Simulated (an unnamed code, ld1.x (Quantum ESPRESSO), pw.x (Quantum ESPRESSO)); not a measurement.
## tungsten (W): does the TM potential hold in the solid?

ld1.x (Quantum ESPRESSO) 7.5 input, shortened:

```
&input
   title='W', zed=74., rel=1, dft='PBE', iswitch=3,
   config='[Xe] 4f14 5d4 6s2 6p0'
 /
 &inputp
   pseudotype=2, tm=.true., lloc=1,
   nlcc=.true., rcore=1.35
 /
3
6S  1  0   2.00   0.00  2.60  2.60  0.0
5D  3  2   4.00   0.00  2.25  2.25  0.0
6P  2  1   0.00   0.00  3.30  3.30  0.0
 &test
   configts(1)='5d4 6s2 6p0'
 /
```

Atomic tests: cutoffs needed: 30 Ry and 35 Ry (the cutoffs (Ry, on a coarse ladder) from which the occupation-weighted sum of valence levels, in a spherical-Bessel basis at the reference potential, stays within 10 and 1 mRy of its value at 400 Ry); ghost test: no extra level below or beside the all-electron valence levels (s, d, p, f tested) (spherical-Bessel basis up to 400 Ry, 20 bohr box); largest excitation error: -304 meV (all-electron minus pseudo) for 5d3 6s0 6p0, out of 7 test configurations.

Crystal test: bcc W in pw.x 7.5, no spin, 14³ k-points, Fermi–Dirac smearing 0.01 Ry, cutoffs 50/200 Ry. The reference is all-electron LAPW (unnamed code) with the same functional, mesh and smearing; V0 and B0 come from Birch–Murnaghan fits to the pressures at five volumes. Errors are pseudo minus all-electron; Δ is the rms difference of the E(V) curves that follow from these fits, minima aligned, over ±6 % about the mean V0. Mesh and smearing are coarse, so the numbers serve the comparison and aren't converged zero-temperature values; the lattice is a test structure that the element need not adopt.

All-electron: a0 = 3.184 Å (V0 = 16.15 Å³/atom), B0 = 300.6 GPa.

Q: How far does the potential miss the all-electron equation of state?

A: mean pressure error (GPa): +36.10. The pressure does not cross zero within the volumes sampled, so no fit is given. The largest radius (3.30 bohr) exceeds half the bond length (2.60 bohr), so the spheres overlap, which is one possible source of error among others. This is a poor potential for the solid.

```
V (Å³/atom)  P all-electron (GPa)  P pseudo (GPa)
     15.323                 17.51           60.92
     15.727                  8.35           47.66
     16.130                  0.30           35.98
     16.533                 -6.79           25.71
     16.936                -13.02           16.61
```

Q: At the middle volume, how do free energy and pressure move when the wave cutoff is lowered (ecutrho kept at four times it)?

A:

| cutoff (Ry) | shift of F (meV/atom) | shift of P (GPa) |
| --- | --- | --- |
| 22 | +816.9 | -37.20 |
| 30 | +34.9 | -3.23 |
| 40 | +4.2 | -0.01 |

Input at the middle volume:

```
&control
  calculation='scf', prefix='x', pseudo_dir='./', outdir='./tmp', tstress=.true., disk_io='none'
/
&system
  ibrav=0, nat=1, ntyp=1, ecutwfc=50, ecutrho=200, nbnd=10,
  occupations='smearing', smearing='fd', degauss=0.01
/
&electrons
  conv_thr=1e-09, mixing_beta=0.4, electron_maxstep=70
/
ATOMIC_SPECIES
W 1.0 W.UPF
CELL_PARAMETERS angstrom
  -1.59168867 1.59168867 1.59168867
  1.59168867 -1.59168867 1.59168867
  1.59168867 1.59168867 -1.59168867
ATOMIC_POSITIONS crystal
W 0.0000 0.0000 0.0000
K_POINTS automatic
14 14 14 0 0 0
```

```bash
pw.x < W.scf.in > W.scf.out
```

Lines of the output:

```
Message from routine setup:
     using ibrav=0 with symmetry is DISCOURAGED, use correct ibrav instead
     lattice parameter (alat)  =       5.2098  a.u.
     unit-cell volume          =     108.8506 (a.u.)^3
     number of electrons       =         6.00
     number of Kohn-Sham states=           10
     kinetic-energy cutoff     =      50.0000  Ry
     charge density cutoff     =     200.0000  Ry
     scf convergence threshold =      1.0E-09
     Exchange-correlation= PBE
     number of k points=   104  Fermi-Dirac smearing, width (Ry)=  0.0100
     iteration #  1     ecut=    50.00 Ry     beta= 0.40
     total energy              =     -30.99273057 Ry
     estimated scf accuracy    <       0.02009246 Ry
     iteration #  2     ecut=    50.00 Ry     beta= 0.40
     total energy              =     -30.99172784 Ry
     estimated scf accuracy    <       0.00447718 Ry
     iteration #  3     ecut=    50.00 Ry     beta= 0.40
     total energy              =     -30.99222720 Ry
     estimated scf accuracy    <       0.00010763 Ry
     iteration #  4     ecut=    50.00 Ry     beta= 0.40
     total energy              =     -30.99223239 Ry
     estimated scf accuracy    <       0.00000324 Ry
     iteration #  5     ecut=    50.00 Ry     beta= 0.40
     total energy              =     -30.99223280 Ry
     estimated scf accuracy    <       0.00000003 Ry
     iteration #  6     ecut=    50.00 Ry     beta= 0.40
     the Fermi energy is    15.7943 ev
!    total energy              =     -30.99223281 Ry
     estimated scf accuracy    <          8.1E-10 Ry
     smearing contrib. (-TS)   =      -0.00190311 Ry
     The total energy is F=E-TS. E is the sum of the following terms:
     one-electron contribution =      11.71297116 Ry
     hartree contribution      =       0.18094557 Ry
     xc contribution           =     -21.10587351 Ry
     ewald contribution        =     -21.77837292 Ry
     convergence has been achieved in   6 iterations
          total   stress  (Ry/bohr**3)                   (kbar)     P=      359.85
     Message from routine punch:
     Nothing written, as per user request (disk_io='none')
```

The run at the middle volume (104 k-points, 6 iterations) took about 4.9 s on one core of a shared host (Neoverse-V2, 96 threads, 742 GiB, load 27).
